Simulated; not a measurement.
An input:

```yaml
crystal:
  lattice:
    - [-1.3784577463, 1.3784577463, 1.3784577463]
    - [1.3784577463, -1.3784577463, 1.3784577463]
    - [1.3784577463, 1.3784577463, -1.3784577463]
  atoms:
    - { symbol: Mn, position: [0.0, 0.0, 0.0], spin: -0.659 }
hamiltonian:
  xc: pbesol
  pseudopotentials:
    kind: paw
    paw:
      Mn: "pseudopotentials/Mn.paw"
basis:
  ecutwfc: 420
  fft_grid_basis: typed
kpoints:
  mp_grid: { grid: [26, 26, 26], shift: [0, 0, 0] }
magnetization:
  spin_polarized: true
scf:
  occupations: { method: fermi_dirac, width: 0.05 }
```

and its output:

```
Warning: the record states the generating functional pbe (its physics header spells it `PBE`), which answers neither for hamiltonian.xc's functional nor for the pbesol family's — results may be inconsistent (PPs are generated against a specific XC)
Engine: dft, aarch64-unknown-linux-gnu
Pseudopotentials: kind: paw
Pseudopotential: Mn, paw, valence charge 15, recommended cutoff 420 eV (normal) 
Functional definition: PBEsol
  exchange = pbesol_x
  correlation = pbesol_c
Crystal: 1 atoms, lattice volume = 10.477 Å³
Basis set: ecut = 420 eV, 201 PW (Γ)
Bands: 12, of which v1, the nominal top of the filled ones, is band 8 counted from 1 (7 counted from 0)
Symmetry: 48 space group operations
Space group: Im-3m (ITA 229), of the structure as read, at distance tolerance 2.2e-5 Å
Magnetic group: BNS 229.140 (UNI 1642), of the structure as read, at distance tolerance 2.2e-5 Å
k-points: 511 of 17576
Non-local potential: Mn, projectors of the file, l = 0: 3, l = 1: 2, l = 2: 3, l = 3: 1
PAW form: soft (Blöchl's): semilocal exchange-correlation on the pseudo side does not see the compensation charge
PAW frozen core: Mn, regenerated for the run's functional, and the local potential with it (the file was generated under x = pbe(κ = 0.804, μ = 0.2195149727645171), c = pbe(β = 0.06672455060314922))
PAW one-centre angular grid: Mn, 590 points (default); XC on 64 Gauss nodes
Initial density: superposition of atomic densities (chi_scale 0.1, normalization cell)
Starting moments: Σ|m| = 0.659 μB on 1 of 1 site
Initial wavefunctions: pseudopotential atomic-orbital guess
Functional: x = pbesol(κ = 0.804, μ = 0.12345679012345678), c = pbesol(β = 0.046)
SCF iter   1: F=—  HF=-3869.566983 eV  |F-HF|=—  |Δ(HF+E_count)|=         —  Δρ=1.58e-1 (↑7.58e-2 ↓1.58e-1)  dr2=3.69e0  dr2_m=2.33e-1  M=-0.187 μB ∫|m|=0.187 μB  β_m=0.30  ethr=3.10e-3  ⟨swp⟩=3.9  Hψ=56627  notcnv=0
Mixer restart at iter 1: flushing history
SCF iter   2: F=—  HF=-3867.717447 eV  |F-HF|=—  |Δ(HF+E_count)|=    1.85e0  Δρ=2.16e-2 (↑2.16e-2 ↓1.91e-2)  dr2=3.26e-2  dr2_m=2.04e-3  M=-0.463 μB ∫|m|=0.465 μB  β_m=0.29  ethr=3.10e-3  ⟨swp⟩=3.2  Hψ=35715  notcnv=0  defer=22
SCF iter   3: F=—  HF=-3868.062357 eV  |F-HF|=—  |Δ(HF+E_count)|=   3.45e-1  Δρ=1.46e-2 (↑1.46e-2 ↓1.46e-2)  dr2=1.77e-2  dr2_m=2.08e-3  M=-0.478 μB ∫|m|=0.482 μB  β_m=0.56  ethr=2.17e-4  ⟨swp⟩=3.1  Hψ=25389  notcnv=0  defer=22
SCF iter   4: F=—  HF=-3868.591560 eV  |F-HF|=—  |Δ(HF+E_count)|=   5.29e-1  Δρ=1.67e-2 (↑3.59e-3 ↓1.67e-2)  dr2=2.33e-2  dr2_m=6.52e-3  M=-0.538 μB ∫|m|=0.545 μB  β_m=0.78  ethr=1.18e-4  ⟨swp⟩=2.9  Hψ=26520  notcnv=0  defer=22
SCF iter   5: F=—  HF=-3868.660493 eV  |F-HF|=—  |Δ(HF+E_count)|=   6.89e-2  Δρ=3.33e-3 (↑2.43e-3 ↓3.33e-3)  dr2=5.41e-5  dr2_m=7.85e-4  M=-0.586 μB ∫|m|=0.594 μB  β_m=0.89  ethr=1.18e-4  ⟨swp⟩=3.0  Hψ=25456  notcnv=0  defer=22
SCF iter   6: F=—  HF=-3868.660303 eV  |F-HF|=—  |Δ(HF+E_count)|=   1.90e-4  Δρ=5.07e-3 (↑1.65e-3 ↓5.07e-3)  dr2=3.11e-3  dr2_m=3.46e-4  M=-0.594 μB ∫|m|=0.603 μB  β_m=0.89  ethr=3.60e-7  ⟨swp⟩=2.6  Hψ=28628  notcnv=0  defer=22
SCF iter   7: F=—  HF=-3868.660735 eV  |F-HF|=—  |Δ(HF+E_count)|=   4.31e-4  Δρ=9.36e-4 (↑9.36e-4 ↓7.48e-4)  dr2=4.10e-6  dr2_m=6.72e-5  M=-0.599 μB ∫|m|=0.608 μB  β_m=0.89  ethr=3.60e-7  ⟨swp⟩=2.8  Hψ=25924  notcnv=0  defer=22
SCF iter   8: F=—  HF=-3868.660728 eV  |F-HF|=—  |Δ(HF+E_count)|=   6.50e-6  Δρ=5.34e-4 (↑1.78e-4 ↓5.34e-4)  dr2=1.11e-5  dr2_m=1.14e-5  M=-0.608 μB ∫|m|=0.617 μB  β_m=0.94  ethr=2.73e-8  ⟨swp⟩=2.4  Hψ=21047  notcnv=0  defer=22
SCF iter   9: F=—  HF=-3868.660728 eV  |F-HF|=—  |Δ(HF+E_count)|=   3.66e-7  Δρ=9.92e-5 (↑7.00e-5 ↓9.92e-5)  dr2=6.87e-8  dr2_m=6.78e-7  M=-0.610 μB ∫|m|=0.619 μB  β_m=0.94  ethr=2.73e-8  ⟨swp⟩=2.5  Hψ=20506  notcnv=0  defer=22
SCF iter  10: F=—  HF=-3868.660728 eV  |F-HF|=—  |Δ(HF+E_count)|=   7.02e-8  Δρ=1.19e-5 (↑5.70e-6 ↓1.19e-5)  dr2=3.01e-9  dr2_m=7.24e-9  M=-0.609 μB ∫|m|=0.618 μB  β_m=0.97  ethr=4.58e-10  ⟨swp⟩=2.0  Hψ=16844  notcnv=0  defer=22
SCF iter  11: F=-3868.660728 eV  HF=-3868.660728 eV  |F-HF|=2.68e-11  |Δ(HF+E_count)|=   1.22e-9  Δρ=6.22e-7 (↑1.20e-7 ↓6.22e-7)  dr2=3.81e-11  dr2_m=6.25e-12  M=-0.609 μB ∫|m|=0.618 μB  ethr=2.01e-11  ⟨swp⟩=1.3  Hψ=33383  notcnv=0
SCF 1 converged in 11 iterations: F = -3868.660728 eV  dr2 = 3.81e-11
SCF converged after 11 iterations
Magnetization: -0.6091 μB (7.1954 up, 7.8046 down)
Absolute magnetization: 0.6184 μB (∫|ρ↑−ρ↓|, with the PAW one-centre terms)
Spin contamination: 0.0027 ħ² per cell (⟨S²⟩ above its minimum at these occupations)
Per-site moments (μB) at R_I (Å): [(-0.6000713961891271, 0.984868026729877)]
Free energy (F): -3868.660728 eV
Harris-Foulkes:  -3868.660728 eV  (|F-HF|=2.68e-11)
Internal energy: -3868.644003 eV  (E = F + TS)
E sigma→0 (E₀):  -3868.652365 eV
Entropy (-TS):   -0.016725 eV (-16.725 meV/atom)
Fermi energy:    21.120151 eV
--- Per-component energies (eV) ---
  E_band       = -149.569486
  E_kinetic    = 309.199026
  E_local      = -1534.498152  (includes V_loc(G=0)·N_el)
  E_nonlocal   = 237.884224
  E_hartree    = 638.904757
  E_xc         = -115.492386
  E_vxc        = -148.589498  (∫ρ·V_xc dr)
  E_paw        = -1266.402061  (= ΣΔE_a)
  E_vpaw       = -291.374906  (= ΣTr[D̂ρ^β])
  E_aug_tail   = -0.000010  (compensation charges beyond the density's cutoff)
  E_ewald      = -2138.409051
  E_core_change = 0.169650  (= ΣΔE_core)
  E_smearing   = -0.016725  (= −TS)
  E_closure    = 0.000000  (closes the sum)
  Σ components = -3868.660728   (vs F -3868.660728, Δ=0.00e0)
```

The run behind this took 12 s (wall time) on 2 threads of Arm Neoverse V1. The host was shared, so the time is rough. The program was a development build.
